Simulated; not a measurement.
Level of theory: DFT PBE, scalar-relativistic, plane waves, PAW. Settings: cutoff 420 eV, Γ-centred meshes spaced at most about 0.3 Å⁻¹, and about 0.25 Å⁻¹ or finer for metals (2π included), Gaussian smearing. Spin is collinear in cells that carry moments; the others ran without spin or lost their moments.

Each guess is relaxed in cell and atoms at zero pressure, on a coarse mesh first where it starts far from rest and then on a converged one. The steps can't lower the symmetry of the start, but it can rise. Energies are static (0 K, no zero-point motion).

Two unrelaxed guesses for Ti4Ga:

A.

```cif
data_structure
_symmetry_space_group_name_H-M 'I-43m'
_symmetry_Int_Tables_number 217
_cell_length_a 5.5836
_cell_length_b 5.5836
_cell_length_c 5.5836
_cell_angle_alpha 90.000
_cell_angle_beta 90.000
_cell_angle_gamma 90.000
_cell_volume 174.08
loop_
_atom_site_label
_atom_site_type_symbol
_atom_site_symmetry_multiplicity
_atom_site_Wyckoff_symbol
_atom_site_fract_x
_atom_site_fract_y
_atom_site_fract_z
_atom_site_occupancy
Ti1 Ti 8 c 0.21948 0.21948 0.21948 1
Ga1 Ga 2 a 0.00000 0.00000 0.00000 1
```

B.

```cif
data_structure
_symmetry_space_group_name_H-M 'P6/mmm'
_symmetry_Int_Tables_number 191
_cell_length_a 6.0233
_cell_length_b 6.0233
_cell_length_c 4.3127
_cell_angle_alpha 90.000
_cell_angle_beta 90.000
_cell_angle_gamma 120.000
_cell_volume 135.50
loop_
_atom_site_label
_atom_site_type_symbol
_atom_site_symmetry_multiplicity
_atom_site_Wyckoff_symbol
_atom_site_fract_x
_atom_site_fract_y
_atom_site_fract_z
_atom_site_occupancy
Ti1 Ti 3 g 0.50000 0.00000 0.50000 1
Ti2 Ti 1 b 0.00000 0.00000 0.50000 1
Ga1 Ga 1 a 0.00000 0.00000 0.00000 1
```

**Question.** Do they relax into the same structure? If not, which is lower?

**Answer.** No. A ends lower, by 0.33 eV/atom. A: I-43m at 17.4 Å³/atom → Im-3m at 20.4 Å³/atom; B: P6/mmm at 27.1 Å³/atom → P6/mmm at 24.3 Å³/atom. Counting all near atoms (those within 1.25 times the shortest distance at each site; a plus sign parts nearer from farther groups; a slash parts the counts of unlike sites), the end of A has Ti 2+6, Ga 8 and the end of B has Ti 6/8, Ga 2. End of A. Conventional cell: a = 5.882 Å. Ti has 2 Ga at 2.55 Å and 6 Ti at 2.94 Å; Ga is surrounded by 8 Ti at 2.55 Å. End of B. Conventional cell: a = 5.304 Å, c = 4.993 Å. Ti on a site of symmetry mmm has 6 Ti at 2.65 Å; around Ti on a site of symmetry 6/mmm lie 2 Ga at 2.50 Å and 6 Ti at 2.65 Å; around Ga lie 2 Ti at 2.50 Å.

Ends held by symmetry can be saddle points. Neither end is the lowest form computed: that has space group Cmmm (No. 65) and lies 0.43 eV/atom below the better end. Even the lowest of the cells shown lies +0.60 eV/atom against the elements. Another magnetic order may lie lower. Some types were kept out of the candidates beforehand, so the set may lack a known form.
